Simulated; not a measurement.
Level of theory: DFT PBE, scalar-relativistic, plane waves, PAW. All cells share a 420 eV cutoff and Γ-centred k meshes spaced at most about 0.3 Å⁻¹ (2π included). No spin polarisation in the final relaxations.

These are static total energies at zero pressure. All come from trial cells, and lower structures may exist.

Question: Which of these relaxed structures of SiO2 is the lowest in energy?
A.

```cif
data_structure
_symmetry_space_group_name_H-M 'I4_1/amd:1'
_symmetry_Int_Tables_number 141
_cell_length_a 7.5052
_cell_length_b 7.5052
_cell_length_c 7.5519
_cell_angle_alpha 90.000
_cell_angle_beta 90.000
_cell_angle_gamma 90.000
_cell_volume 425.38
loop_
_atom_site_label
_atom_site_type_symbol
_atom_site_symmetry_multiplicity
_atom_site_Wyckoff_symbol
_atom_site_fract_x
_atom_site_fract_y
_atom_site_fract_z
_atom_site_occupancy
Si1 Si 8 d 0.00000 0.25000 0.62500 1
O1 O 16 g 0.16020 0.16020 0.50000 1
```

B.

```cif
data_structure
_symmetry_space_group_name_H-M 'Pmma'
_symmetry_Int_Tables_number 51
_cell_length_a 10.1215
_cell_length_b 5.0295
_cell_length_c 6.1353
_cell_angle_alpha 90.000
_cell_angle_beta 90.000
_cell_angle_gamma 90.000
_cell_volume 312.33
loop_
_atom_site_label
_atom_site_type_symbol
_atom_site_symmetry_multiplicity
_atom_site_Wyckoff_symbol
_atom_site_fract_x
_atom_site_fract_y
_atom_site_fract_z
_atom_site_occupancy
Si1 Si 4 j 0.40224 0.50000 0.20873 1
Si2 Si 2 c 0.00000 0.00000 0.50000 1
O1 O 2 b 0.50000 0.50000 0.00000 1
O2 O 2 f 0.25000 0.50000 0.12137 1
O3 O 8 l 0.42643 0.23125 0.34837 1
```

C.

```cif
data_structure
_symmetry_space_group_name_H-M 'P4_122'
_symmetry_Int_Tables_number 91
_cell_length_a 6.0938
_cell_length_b 6.0938
_cell_length_c 4.7689
_cell_angle_alpha 90.000
_cell_angle_beta 90.000
_cell_angle_gamma 90.000
_cell_volume 177.09
loop_
_atom_site_label
_atom_site_type_symbol
_atom_site_symmetry_multiplicity
_atom_site_Wyckoff_symbol
_atom_site_fract_x
_atom_site_fract_y
_atom_site_fract_z
_atom_site_occupancy
Si1 Si 4 a 0.34664 0.00000 0.75000 1
O1 O 4 b 0.50000 0.09901 0.50000 1
O2 O 4 c 0.19625 0.19625 0.87500 1
```

Answer: C. It has space group P4_122 (No. 91); the next, B, with space group Pmma (No. 51), lies 0.32 eV/atom higher. Counting O atoms around Si (those within 1.25 times the shortest such distance or 1.15 times the sum of covalent radii), the lowest and the next both have Si 4.

Cells relaxed within their symmetry can be saddle points. The part of the Crystallography Open Database at hand lists SiO2 in space groups No. 1, 3, 5, 6, 7 and others; no cell shown has one of them. Some types were kept out of the candidates beforehand, so the set may lack a known form.

Timing: 3 of the runs behind this (PBE cell relaxation; inputs of 12 to 18 atoms) took 85 s to 9.3 min of wall time each, on one thread of Arm Neoverse V1 or Intel Xeon 6975P-C (Granite Rapids). Launch command: `dft run input.yaml --threads 1 --pin off --max-ram 2560MiB --backend cpu --events-out ev --progress --plain --runs-dir out`. The hosts were shared, and the program was a development build.
